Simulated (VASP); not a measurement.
# Ta: self-consistent run

Ta, I4/mmm (no. 139), 1 atom in the cell. PBEsol; PAW potentials Ta_pv (PBE set).

What the run is for: stress.

## Input

INCAR:
```
GGA = PS ; ISMEAR = 1
SIGMA = 0.05 ; LWAVE = False
LCHARG = False ; ISIF = 2
PREC = Accurate ; LASPH = True
LREAL = False ; ALGO = Normal
EDIFF = 1E-8 ; NELM = 120
GGA_COMPAT = False ; ENCUT = 590
NBANDS = 24
```

KPOINTS:
```
Automatic mesh
0
Gamma
  21 21 21
  0 0 0
```

POSCAR:
```
Ta
1.0
    0.0000000000      2.1100000000      2.1416500000
    2.1100000000      0.0000000000      2.1416500000
    2.1100000000      2.1100000000      0.0000000000
Ta
1
Direct
    0.0000000000      0.0000000000      0.0000000000
```

Commands:
```
cat potpaw_PBE.64/Ta_pv/POTCAR > POTCAR
mpirun -np 1 vasp_std > vasp.out
```

## Result

- Pressure (GPa): -8.65
- Gap on the mesh (eV): 0.000
- Fermi level (eV): 5.227

VASP 6.6.1 took 143 s on 1 core (Intel Xeon Platinum 8259CL @ 2.50GHz (Skylake/Cascade Lake)), a shared host.
